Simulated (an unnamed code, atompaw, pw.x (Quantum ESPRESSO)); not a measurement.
## What a changed setting does to a pw.x run (fcc Ga)

Potential: PAW, atompaw 4.2.0.5, LDA (PW92); core [Ar], reference 3d10 4s2 4p1; waves: 4s (bound): rc 2.86 bohr; 4s channel at 4.1 Ry: rc 2.86 bohr; 4p (bound): rc 2.10 bohr; 4p channel at 1.25 Ry: rc 2.10 bohr; 3d (bound): rc 1.72 bohr; 3d channel at -0.25 Ry: rc 1.72 bohr; local part: bessel scheme, radius 2.54 bohr; core correction: smooth core density matched at 2.80 bohr; augmentation: sinc compensation charge, radius 2.68 bohr; PAW radius 2.86 bohr; waves and projectors: custom polynom vanderbiltortho.

The reference run (k-mesh 14³, cutoffs 100/900 Ry, Fermi–Dirac 0.01 Ry, mixing_beta 0.4, conv_thr 1e-9, no spin) gives 0.63 GPa at 17.150 Å³/atom, where all-electron LAPW gives -0.02 GPa. This run, with its own iteration cap, changes k-mesh points per axis to 1, a wrong or extreme entry chosen on purpose.

```
&control
  calculation='scf', prefix='x', pseudo_dir='./', outdir='./tmp', tstress=.true., disk_io='none'
/
&system
  ibrav=0, nat=1, ntyp=1, ecutwfc=100, ecutrho=900, nbnd=14,
  occupations='smearing', smearing='fd', degauss=0.01
/
&electrons
  conv_thr=1e-09, mixing_beta=0.4, electron_maxstep=70
/
ATOMIC_SPECIES
Ga 1.0 Ga.UPF
CELL_PARAMETERS angstrom
  0.00000000 2.04681242 2.04681242
  2.04681242 0.00000000 2.04681242
  2.04681242 2.04681242 0.00000000
ATOMIC_POSITIONS crystal
Ga 0.0000 0.0000 0.0000
K_POINTS automatic
1 1 1 0 0 0
```

```bash
pw.x < Ga.scf.in > Ga.scf.out
```

**Question.** How does the run end?

**Answer.** It converges in 7 iterations; the free energy moves by +2.95 eV/atom and the pressure by +32.78 GPa. The result is not a property of the crystal.

```
Message from routine setup:
     using ibrav=0 with symmetry is DISCOURAGED, use correct ibrav instead
     lattice parameter (alat)  =       5.4701  a.u.
     unit-cell volume          =     115.7339 (a.u.)^3
     number of electrons       =        13.00
     number of Kohn-Sham states=           14
     kinetic-energy cutoff     =     100.0000  Ry
     charge density cutoff     =     900.0000  Ry
     scf convergence threshold =      1.0E-09
     Exchange-correlation= SLA PW NOGX NOGC
     number of k points=     1  Fermi-Dirac smearing, width (Ry)=  0.0100
     iteration #  1     ecut=   100.00 Ry     beta= 0.40
     total energy              =    -272.14988027 Ry
     estimated scf accuracy    <       0.00935399 Ry
     iteration #  2     ecut=   100.00 Ry     beta= 0.40
     total energy              =    -272.15169674 Ry
     estimated scf accuracy    <       0.00214649 Ry
     iteration #  3     ecut=   100.00 Ry     beta= 0.40
     total energy              =    -272.15182128 Ry
     estimated scf accuracy    <       0.00012414 Ry
     iteration #  4     ecut=   100.00 Ry     beta= 0.40
     total energy              =    -272.15182972 Ry
     estimated scf accuracy    <       0.00000050 Ry
     iteration #  5     ecut=   100.00 Ry     beta= 0.40
     total energy              =    -272.15182979 Ry
     estimated scf accuracy    <       0.00000010 Ry
     iteration #  6     ecut=   100.00 Ry     beta= 0.40
     total energy              =    -272.15182992 Ry
     estimated scf accuracy    <          1.4E-09 Ry
     iteration #  7     ecut=   100.00 Ry     beta= 0.40
     the Fermi energy is    29.4502 ev
!    total energy              =    -272.15182992 Ry
     estimated scf accuracy    <          1.7E-11 Ry
     smearing contrib. (-TS)   =      -0.02703367 Ry
     The total energy is F=E-TS. E is the sum of the following terms:
     one-electron contribution =     -91.83112853 Ry
     hartree contribution      =      15.98410463 Ry
     xc contribution           =     -13.90964263 Ry
     ewald contribution        =    -100.16271171 Ry
     one-center paw contrib.   =     -82.20541801 Ry
     convergence has been achieved in   7 iterations
          total   stress  (Ry/bohr**3)                   (kbar)     P=      334.17
     Message from routine punch:
     Nothing written, as per user request (disk_io='none')
```

The run took about 7.6 s on one core of a shared host (Intel(R) Xeon(R) Platinum 8488C, 96 threads, 744 GiB, load 56).

Quantum ESPRESSO was version 7.5.
